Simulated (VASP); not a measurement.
Runs of VASP 6.6.1 on Mg2Si. The cell holds a slab with vacuum, 15 atoms: a = 4.497 Å, b = 4.497 Å, c = 30.522 Å, α = 90.00°, β = 90.00°, γ = 120.00°. The cell was built by a generator and needn't be a form met in nature.

```tsv
level	k mesh	grid for exact exchange (PRECFOCK)	screening parameter	mesh quality	gap on the mesh (eV)	largest force (eV/Å)
PBE	7 × 7 × 1	-	-	not flagged	(b)	0.01
PBE	11 × 11 × 1	-	-	not flagged	(a)	0.01
HSE06	5 × 5 × 1	Fast	0.2 1/A	not flagged	0.96	0.06
PBE	2 × 2 × 1	-	-	coarse	0.29	0.40
```

Alike in all rows: task work function; potentials or basis VASP PAW PBE potentials, release 64 (Mg, Si); no spin polarisation; cell as given; cutoff (eV) 520; smearing gaussian 0.03 eV.

Q: Fill in the values left out.

A: (a) 0.43; (b) 0.47.

Caveats: some runs use coarse meshes; the PAW data sets were made with another functional, which shifts forces and pressure a little (some runs).

A k mesh can miss the band edges.

Not every run made on this cell is shown here.

Timing: 4 timed runs behind this needed 38 s to 12 min of wall time each, on 8 MPI ranks of AMD EPYC 7R13 (Zen 3). Launch command: `mpirun -np 8 vasp_std > vasp.out`. The hosts were shared with other jobs, which can slow a run.
